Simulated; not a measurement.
The calculation used DFT PBE, scalar-relativistic, plane waves, PAW, and for the lanthanide a 4f-in-core norm-conserving potential. All cells share a 690 eV cutoff and Γ-centred k meshes spaced at most about 0.3 Å⁻¹ (about 0.25 or finer for metals, 2π included). No spin polarisation.

All energies are static (0 K, no zero-point motion).

Two relaxed structures of SmNb:

A.

```cif
data_structure
_symmetry_space_group_name_H-M 'P6_3/mmc'
_symmetry_Int_Tables_number 194
_cell_length_a 5.4189
_cell_length_b 5.4189
_cell_length_c 8.1671
_cell_angle_alpha 90.000
_cell_angle_beta 90.000
_cell_angle_gamma 120.000
_cell_volume 207.70
loop_
_atom_site_label
_atom_site_type_symbol
_atom_site_symmetry_multiplicity
_atom_site_Wyckoff_symbol
_atom_site_fract_x
_atom_site_fract_y
_atom_site_fract_z
_atom_site_occupancy
Sm1 Sm 2 a 0.00000 0.00000 0.00000 1
Sm2 Sm 2 c 0.33333 0.66667 0.25000 1
Nb1 Nb 4 f 0.33333 0.66667 0.60227 1
```

B.

```cif
data_structure
_symmetry_space_group_name_H-M 'P4/nmm:1'
_symmetry_Int_Tables_number 129
_cell_length_a 3.5170
_cell_length_b 3.5170
_cell_length_c 8.2498
_cell_angle_alpha 90.000
_cell_angle_beta 90.000
_cell_angle_gamma 90.000
_cell_volume 102.04
loop_
_atom_site_label
_atom_site_type_symbol
_atom_site_symmetry_multiplicity
_atom_site_Wyckoff_symbol
_atom_site_fract_x
_atom_site_fract_y
_atom_site_fract_z
_atom_site_occupancy
Sm1 Sm 2 c 0.50000 0.00000 0.82533 1
Nb1 Nb 2 c 0.50000 0.00000 0.42123 1
```

**Question.** Which is lower in energy, and by how much?

**Answer.** B is lower, by 215 meV/atom. A has space group P6_3/mmc (No. 194), 26.0 Å³/atom and no gap on its mesh; B has space group P4/nmm (No. 129), 25.5 Å³/atom and no gap. Counting all near atoms (those within 1.25 times the shortest distance at each site; a plus sign parts nearer from farther groups; a slash parts the counts of unlike sites), A has Sm 2+6/6+6, Nb 1+1 and B has Sm 13, Nb 4+5. Even the lower one lies +0.19 eV/atom against the reference forms of the elements (uncorrected), so neither is stable at this level. Both come from invented guesses.

Cells relaxed within their symmetry can be saddle points.

The lanthanide is trivalent by construction, without f bands, f moments or other valences.
